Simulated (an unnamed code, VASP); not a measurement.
**Two plane-wave programs on Al**

INCAR

```
PREC     = Accurate       # precision mode
ENCUT    = 600            # plane-wave cutoff, eV
EDIFF    = 1E-7           # SCF threshold, eV
ISMEAR   = -1             # smearing method
SIGMA    = 0.1            # smearing width, eV
LREAL    = F              # projectors in reciprocal space
LASPH    = T              # aspherical terms in the spheres
NELM     = 60             # most SCF steps
ALGO     = Normal         # electronic algorithm
ISIF     = 3              # what is computed and relaxed
LWAVE    = F              # write WAVECAR
LCHARG   = F              # write CHGCAR
GGA      = PE             # functional
IBRION   = 2              # ionic algorithm
NSW      = 80             # ionic steps
EDIFFG   = -0.01          # ionic threshold
```

KPOINTS

```
regular mesh
0
Gamma
  12 12 12
```

Contents of POSCAR:

```
Al
1.0
    2.6173666896      0.0000000000      0.0000000000
    0.0000000000      2.6173666896      0.0000000000
    0.0000000000      0.0000000000      2.6173666896
Al
1
Direct
    0.0000000000      0.0000000000      0.0000000000
```

Input for the unnamed code:

```yaml
crystal:
  lattice:
    - [2.6173666896, 0.0, 0.0]
    - [0.0, 2.6173666896, 0.0]
    - [0.0, 0.0, 2.6173666896]
  atoms:
    - { symbol: Al, position: [0.0, 0.0, 0.0] }
hamiltonian:
  xc: pbe
  pseudopotentials:
    kind: paw
    paw:
      Al: "pseudopotentials/Al.paw"
basis:
  ecutwfc: 420
  fft_grid_basis: typed
kpoints:
  mp_grid: { grid: [12, 12, 12], shift: [0, 0, 0] }
magnetization:
  spin_polarized: false
scf:
  occupations: { method: fermi_dirac, width: 0.1 }
relax:
  max_steps: 60
  f_tol: 0.01
  cell: {}
```

The cell was built by a generator and needn't be a form met in nature.

Alike in both runs: task relaxation of cell and atoms; functional PBE; k mesh 12 × 12 × 12; occupations fermi-dirac, width 0.1 eV; no spin polarisation.

|  | VASP | unnamed code |
| --- | --- | --- |
| version | VASP 6.6.1 | unnamed code |
| potentials or method | VASP PAW PBE potentials, release 64 (Al) | plane waves (420 eV) with PAW, scalar-relativistic |
| plane-wave cutoff (eV) | 600 | 420 |
| valence electrons in the cell | 3 | 3 |

```tsv
	VASP	unnamed code	unnamed code less VASP
relaxed volume (Å³/atom)	20.14	20.16	+0.021
relaxed cell length with the largest relative difference (Å)	2.721	2.722	+0.0010
energy change over the relaxation (meV/atom)	-53	-53	-0.2
```

Time and hardware:

- unnamed code: 5.9 s of wall time on 1 thread of an Intel Xeon Platinum 8259CL (Skylake/Cascade Lake), started by `dft run input.yaml --threads 1 --pin off --max-ram 3584MiB --backend cpu --events-out ev --progress --plain --runs-dir out`.

Each run was timed once on a shared host, so it is rough. The unnamed code's time covers its whole relaxation, of 7 steps. The unnamed code was a development build. These times show the scale of the cost.
